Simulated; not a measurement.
A run on BeS built on the NiAs prototype left the output below. Cell and atoms come from a relaxation with r2SCAN.

The cell:
```cif
data_structure
_symmetry_space_group_name_H-M 'P 1'
_symmetry_Int_Tables_number 1
_cell_length_a 3.3002
_cell_length_b 3.3002
_cell_length_c 5.2552
_cell_angle_alpha 90.000
_cell_angle_beta 90.000
_cell_angle_gamma 120.000
_cell_volume 49.57
loop_
_atom_site_label
_atom_site_type_symbol
_atom_site_fract_x
_atom_site_fract_y
_atom_site_fract_z
_atom_site_occupancy
Be1 Be 0.00000 0.00000 0.00000 1
Be2 Be 0.00000 0.00000 0.50000 1
S1 S 0.33333 0.66667 0.25000 1
S2 S 0.66667 0.33333 0.75000 1
```

Main lines of the log:
```
scf.n_extra_bands = 5 over 8 filled bands (N_el = 16.0): the run solves 13 bands
Functional definition: r2SCAN0
Crystal: 4 atoms, lattice volume = 49.569 Å³
Basis set: ecut = 500 eV, 1243 PW (Γ)
Bands: 13, of which v1, the nominal top of the filled ones, is band 8 counted from 1 (7 counted from 0)
Symmetry: 24 space group operations
Space group: P63/mmc (ITA 194)
k-points: 21 of 144
hybrid outer 1: dexx = +2.846e-3 eV, tail = 2.20e-6 eV
hybrid outer 2: dexx = +4.904e-8 eV, tail = 1.73e-8 eV, Δε = 6.86e-4 eV
Free energy (F): -2000.524875 eV
Fermi energy:    7.117289 eV
--- Forces (eV/Å), atoms counted from 1 ---
  atom   1  Be      0.00000      0.00000      0.00000
  atom   2  Be      0.00000      0.00000      0.00000
  atom   3  S       0.00000      0.00000      0.00000
  atom   4  S       0.00000      0.00000      0.00000
--- Stress (GPa, compression-positive) ---
       -1.099898       0.000000       0.000000
        0.000000      -1.099898       0.000000
        0.000000       0.000000      -1.012440
  P = ⅓ Tr σ = -1.0707 GPa (-10.707 kbar)
--- Band table (eV; the first three rows and the last of 21) ---
  k-point 0: bands = […, -1.0560, 6.2613, 6.2613, 6.2699, 6.2699, 7.1173, 12.6028, 14.1934, 15.1137, 15.1137, …]
  k-point 1: bands = […, 0.0811, 5.5433, 6.3035, 6.3035, 6.3088, 6.3088, 12.8637, 14.2374, 14.6935, 14.6935, …]
  k-point 2: bands = […, 2.6478, 2.6478, 6.3479, 6.3479, 6.3479, 6.3479, 13.5590, 13.5590, 14.4775, 14.4775, …]
  k-point 20: bands = […, 0.2792, 0.2792, 0.3540, 0.3540, 6.2940, 6.2940, 13.0577, 13.0577, 13.8143, 13.8143, …]
```

bands.tsv, columns around the gap (it counts bands from 0):
```tsv
# k_distance	band_3	band_4	band_5	band_6	band_7	band_8	band_9	band_10	band_11
# fermi_ev = 7.117289
# [0, 0, 0] at k_distance = 0.000000
# [0.5, 0, 0] at k_distance = 1.099194
# [0.3333333333, 0.3333333333, 0] at k_distance = 1.733813
# [0, 0, 0.5] at k_distance = 3.136788
# [0.5, 0, 0.5] at k_distance = 4.235982
# [0.3333333333, 0.3333333333, 0.5] at k_distance = 4.870602
# levels_relative_to = fermi_ev
0.000	-0.856	-0.856	-0.847	-0.847	0.000	5.486	7.076	7.996	7.996
1.099	-6.626	-5.519	-3.856	-2.919	-0.702	4.955	5.886	5.900	5.980
1.734	-5.486	-4.862	-4.862	-4.134	-4.134	3.219	9.948	9.948	10.484
3.137	-4.469	-0.769	-0.769	-0.769	-0.769	6.442	6.442	7.360	7.360
4.236	-8.065	-2.682	-2.682	-2.486	-2.486	5.100	5.100	6.416	6.416
4.871	-6.838	-6.763	-6.763	-0.823	-0.823	5.940	5.940	6.697	6.697
```
In order the rows are Γ, M, K, A, L, H.

**Question.** Write the input file that gave this output.

**Answer.**
```yaml
crystal:
  # lattice and atoms as above
kpoints:
  mp_grid: { grid: [6, 6, 4] }
  band_path:
    path:
      - [0.0, 0.0, 0.0]
      - [0.5, 0.0, 0.0]
      - [0.3333333333, 0.3333333333, 0.0]
      - [0.0, 0.0, 0.5]
      - [0.5, 0.0, 0.5]
      - [0.3333333333, 0.3333333333, 0.5]
    npoints: 1
hamiltonian:
  xc: r2scan0
scf:
  occupations: { method: fixed }
  n_extra_bands: 5
output:
  forces: true
  stress: true
  eigenvalues: true
```
The exchange loop shows exact exchange. A single point prints forces and stress when the output block asks for them. Keys that aren't typed take their defaults; thresholds and the kind of smearing can't be read off these lines.

Command: `dft run input.yaml --threads 2 --pin off --max-ram 2211MiB --backend cpu --events-out ev --progress --plain --runs-dir out`. It took 48 s on 2 threads of Arm Neoverse V1, on a shared host, load about 0.4 per core; peak host memory 1.2 GiB.

Note: simulated data, non-magnetic, for a generated structure that need not be the stable one.

The program warns that its thresholds are loose for a hybrid's stress.

The meshes of the hybrids are coarse, so their gaps aren't converged to the digits shown.
